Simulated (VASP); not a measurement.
# Cr (Fd-3m) in VASP: notebook, part 2 of 2

VASP 6.6.1. The steps go on from the part before.

### Step 4. Single point, RPBE

This run uses another cell than the first one, of 18.49 Å³/atom, 1.080 times its volume.

Contents of INCAR:

```
SYSTEM = Cr
PREC = Accurate
ENCUT = 520
EDIFF = 1E-6
ISMEAR = -1
SIGMA = 0.1
LREAL = .FALSE.
LASPH = .TRUE.
NELM = 100
ALGO = Normal
ISIF = 2
LWAVE = .FALSE.
LCHARG = .FALSE.
GGA = RP
NBANDS = 19
```

Contents of KPOINTS:

```
regular mesh
0
G
  12 12 12
  0 0 0
```

Contents of POSCAR:

```
Cr
1.0
    0.0000000000      2.6441119456      2.6441119456
    2.6441119456      0.0000000000      2.6441119456
    2.6441119456      2.6441119456      0.0000000000
Cr
2
Direct
    0.1250000000      0.1250000000      0.1250000000
    0.8750000000      0.8750000000      0.8750000000
```

Potentials or basis: VASP PAW PBE potentials, release 64 (Cr_pv).

Started as:

```sh
$ cat potpaw_PBE.64/Cr_pv/POTCAR > POTCAR
$ mpirun -np 1 vasp_std > vasp.out
```

OUTCAR:

```text
SYSTEM = Cr
   PREC = Accurate
   ENCUT = 520
   EDIFF = 1E-6
   ISMEAR = -1
   LREAL = .FALSE.
   LASPH = .TRUE.
   NELM = 100
   ISIF = 2
   GGA = RP

 ion  position               nearest neighbor table
   1  0.125  0.125  0.125-   2 2.29   2 2.29   2 2.29   2 2.29
   2  0.875  0.875  0.875-   1 2.29   1 2.29   1 2.29   1 2.29

  LATTYP: Found a face centered cubic cell.
 ALAT       =     5.2882238912

  Lattice vectors:

 A1 = (   0.0000000000,   2.6441119456,   2.6441119456)
 A2 = (   2.6441119456,   0.0000000000,   2.6441119456)
 A3 = (   2.6441119456,   2.6441119456,   0.0000000000)

Analysis of symmetry for initial positions (statically):
=====================================================================
 Subroutine PRICEL returns:
 Original cell was already a primitive cell.

 Routine SETGRP: Setting up the symmetry group for a
 face centered cubic supercell.

 Subroutine GETGRP returns: Found 48 space group operations
 (whereof 12 operations were pure point group operations)
 out of a pool of 48 trial point group operations.

The static configuration has the point symmetry D_3d.
 The point group associated with its full space group is O_h .

Analysis of symmetry for dynamics (positions and initial velocities):
=====================================================================
 Subroutine PRICEL returns:
 Original cell was already a primitive cell.

 Routine SETGRP: Setting up the symmetry group for a
 face centered cubic supercell.

 Subroutine GETGRP returns: Found 48 space group operations
 (whereof 12 operations were pure point group operations)
 out of a pool of 48 trial point group operations.

The dynamic configuration has the point symmetry D_3d.
 The point group associated with its full space group is O_h .

 Subroutine INISYM returns: Found 48 space group operations
 (whereof 12 operations are pure point group operations),
 and found     1 'primitive' translations

----------------------------------------------------------------------------------------

                                     Primitive cell

  volume of cell :      36.9717

  direct lattice vectors                    reciprocal lattice vectors
     0.000000000  2.644111946  2.644111946    -0.189099407  0.189099407  0.189099407
     2.644111946  0.000000000  2.644111946     0.189099407 -0.189099407  0.189099407
     2.644111946  2.644111946  0.000000000     0.189099407  0.189099407 -0.189099407

  length of vectors
     3.739338974  3.739338974  3.739338974     0.327529780  0.327529780  0.327529780

  position of ions in fractional coordinates (direct lattice)
     0.125000000  0.125000000  0.125000000
     0.875000000  0.875000000  0.875000000

  ion indices of the primitive-cell ions
   primitive index   ion index
                 1           1
                 2           2

----------------------------------------------------------------------------------------

 KPOINTS: regular mesh

Automatic generation of k-mesh.
 Grid dimensions read from file:
 generate k-points for:   12   12   12

 Generating k-lattice:

  Cartesian coordinates                     Fractional coordinates (reciprocal lattice)
    -0.015758284  0.015758284  0.015758284     0.083333333  0.000000000  0.000000000
     0.015758284 -0.015758284  0.015758284     0.000000000  0.083333333  0.000000000
     0.015758284  0.015758284 -0.015758284     0.000000000  0.000000000  0.083333333

  Length of vectors
     0.027294148  0.027294148  0.027294148

  Shift w.r.t. Gamma in fractional coordinates (k-lattice)
     0.000000000  0.000000000  0.000000000

 Subroutine IBZKPT returns following result:
 ===========================================

 Found     72 irreducible k-points:

 Following reciprocal coordinates:
            Coordinates               Weight
  0.000000  0.000000  0.000000      1.000000
  0.083333  0.000000  0.000000      8.000000
  0.166667  0.000000  0.000000      8.000000
  0.250000  0.000000  0.000000      8.000000
  0.333333  0.000000  0.000000      8.000000
  0.416667  0.000000  0.000000      8.000000
[... 16 lines left out ...]
  0.500000  0.166667  0.000000     24.000000
 -0.416667  0.166667  0.000000     24.000000
 [... further k-points ...]
   k-points           NKPTS =     72   k-points in BZ     NKDIM =     72   number of bands    NBANDS=     19
   number of dos      NEDOS =    301   number of ions     NIONS =      2
   total plane-waves  NPLWV =  21952
   dimension x,y,z NGX =    28 NGY =   28 NGZ =   28
   dimension x,y,z NGXF=    56 NGYF=   56 NGZF=   56
   ions per type =               2
   NGX,Y,Z   is equivalent  to a cutoff of  12.45, 12.45, 12.45 a.u.
   NGXF,Y,Z  is equivalent  to a cutoff of  24.90, 24.90, 24.90 a.u.
 SYSTEM =  Cr
   PREC   = accura    normal or accurate (medium, high low for compatibility)
   ISTART =      0    job   : 0-new  1-cont  2-samecut
   ICHARG =      2    charge: 1-file 2-atom 10-const
   ISPIN  =      1    spin polarized calculation?
   LNONCOLLINEAR =      F non collinear calculations
   LSORBIT =      F    spin-orbit coupling
   LASPH  =      T    aspherical Exc in radial PAW
   ENCUT  =  520.0 eV  38.22 Ry    6.18 a.u.   6.95  6.95  6.95*2*pi/ulx,y,z
   NELM   =    100;   NELMIN=  2; NELMDL= -5     # of ELM steps
   EDIFF  = 0.1E-05   stopping-criterion for ELM
   LREAL  =      F    real-space projection
   EDIFFG = 0.1E-04   stopping-criterion for IOM
   NSW    =      0    number of steps for IOM
   IBRION =     -1    ionic relax: 0-MD 1-quasi-New 2-CG
   NFREE  =      0    steps in history (QN), initial steepest desc. (CG)
   ISIF   =      2    stress and relaxation
   ISYM   =      2    0-nonsym 1-usesym 2-fastsym
   POTIM  = 0.5000    time-step for ionic-motion
   TEBEG  =    0.0;   TEEND  =   0.0 temperature during run
   PSTRESS=    0.0 pullay stress
   NELECT =      24.0000    total number of electrons
   NUPDOWN=      -1.0000    fix difference up-down
   EMIN   =  10.00;   EMAX   =-10.00  energy-range for DOS
   EFERMI =   0.00;   METHOD = LEGACY
   ISMEAR =    -1;   SIGMA  =   0.10  broadening in eV -4-tet -1-fermi 0-gaus
   EFERMI_NEDOS =   21; number of points for ismear=-14 and -15
   IALGO  =     38    algorithm
   IMIX   =      4    mixing-type and parameters
     AMIX     =   0.40;   BMIX     =  1.00
     AMIX_MAG =   1.60;   BMIX_MAG =  1.00
  volume/ion in A,a.u.               =      18.49       124.75
  Fermi-wavevector in a.u.,A,eV,Ry     =   1.417497  2.678680 27.338146  2.009297
  Thomas-Fermi vector in A             =   2.538721
   LORBIT       =      0    0 simple, 1 ext, 2 COOP (PROOUT), +10 PAW based schemes
   GGA     = RP    functional components
   LHFCALC =     F    Hartree Fock is set to
   AEXX    =    0.0000 exact exchange contribution
   IVDW    =     0    specifies the selected vdW correction
   LEPSILON=     F    determine dielectric tensor
   LRPA    =     F    only Hartree local field effects (RPA)
 non-spin polarized calculation
  energy-cutoff  :      520.00
  volume of cell :       36.97
 maximum number of plane-waves:      1018
   NGX = 13   NGY = 13   NGZ = 13

 number of electron      24.0000021 magnetization

 Free energy of the ion-electron system (eV)
  ---------------------------------------------------
  ext. energy  EPLUGINS =         0.00000000
  ---------------------------------------------------
  free energy    TOTEN  =       -13.75332305 eV

  energy without entropy =      -13.59952246  energy(sigma->0) =      -13.67642275

 E-fermi :   5.2728     XC(G=0): -10.6661

 val. band max:        5.2704892659   @ k =   0.5000   0.4167   0.0000
 cond. band min:       5.2777579505   @ k =  -0.4167   0.4167   0.0833
 fundamental gap:      0.0072686846
 Fermi energy:         5.2727647981

 k-point     1 :       0.0000    0.0000    0.0000
  band No.  band energies     occupation
      1     -37.3768      2.00000
      2     -37.3768      2.00000
      3     -37.3768      2.00000
      4     -36.7818      2.00000
      5     -36.7818      2.00000
      6     -36.7818      2.00000
[... 11 lines left out ...]
     18      13.5770      0.00000
     19      13.5787      0.00000
[... 485 lines left out ...]
 k-point    24 :      -0.4167    0.1667    0.0000
  band No.  band energies     occupation
      1     -37.4981      2.00000
      2     -37.4581      2.00000
      3     -37.2916      2.00000
      4     -36.8774      2.00000
      5     -36.7002      2.00000
      6     -36.6665      2.00000
[... 11 lines left out ...]
     18       8.8427      0.00000
     19      12.6491      0.00000

 [... further k-points ...]

------------------------ aborting loop because EDIFF is reached ----------------------------------------

  FORCE on cell =-STRESS in cart. coord.  units (eV):
  Direction    XX          YY          ZZ          XY          YZ          ZX
  --------------------------------------------------------------------------------------
  -------------------------------------------------------------------------------------
  Total       -1.4323464     -1.4323464     -1.4323464     -0.0000000     -0.0000000      0.0000000
  in kB      -62.0710546    -62.0710546    -62.0710546     -0.0000000     -0.0000000      0.0000000
  external PRESSURE =     -62.0710546 kB  Pullay stress =       0.0000000 kB

 VOLUME and BASIS-vectors are now :
 -----------------------------------------------------------------------------
  energy-cutoff  :      520.00
  volume of cell :       36.97
      direct lattice vectors                 reciprocal lattice vectors
     0.000000000  2.644111946  2.644111946    -0.189099407  0.189099407  0.189099407
     2.644111946  0.000000000  2.644111946     0.189099407 -0.189099407  0.189099407
     2.644111946  2.644111946  0.000000000     0.189099407  0.189099407 -0.189099407

 POSITION                                       TOTAL-FORCE (eV/Angst)
 -----------------------------------------------------------------------------------
      0.66103      0.66103      0.66103         0.000000      0.000000      0.000000
      4.62720      4.62720      4.62720        -0.000000      0.000000     -0.000000
 -----------------------------------------------------------------------------------
    total drift:                                0.000000     -0.000000     -0.000000

  FREE ENERGIE OF THE ION-ELECTRON SYSTEM (eV)
  ---------------------------------------------------
  free  energy   TOTEN  =       -13.7533230475 eV

  energy  without entropy=      -13.5995224559  energy(sigma->0) =      -13.67642275
```

It took 48 s on 1 thread of Intel Xeon Platinum 8259CL at 2.50GHz (Skylake/Cascade Lake), shared host; peak memory 0.17 GiB.

What came out:

```yaml
Free_energy: -13.7533 eV
Pressure: -6.2 GPa
Band_gap_on_the_k_mesh: none (metal or under the smearing width)
```

Caveat: the PAW data sets were made with another functional, which shifts forces and pressure a little; the run has no spin polarisation. Spin polarisation is off, so any magnetic state and its effect on volume and gap are missing.

### Step 5. Summary

| cell | k mesh | gap on the mesh (eV) | pressure (GPa) |
| --- | --- | --- | --- |
| Fd-3m, 17.12 Å³/atom | 17 × 17 × 17 | none | 0.1 |
| Fd-3m, 19.17 Å³/atom | 12 × 12 × 12 | none | -8.6 |
| Fd-3m, 18.49 Å³/atom | 12 × 12 × 12 | none | -6.2 |

Alike in all rows: task single point; level RPBE; potentials or basis VASP PAW PBE potentials, release 64 (Cr_pv); no spin polarisation; cutoff (eV) 520; smearing fermi-dirac 0.1 eV.

Every run on the cell as given and a fine mesh finds a metal.

Caveats: the PAW data sets were made with another functional, which shifts forces and pressure a little; the run has no spin polarisation.

Total energies depend on the potentials used, so only differences within one code and one set of settings carry meaning.
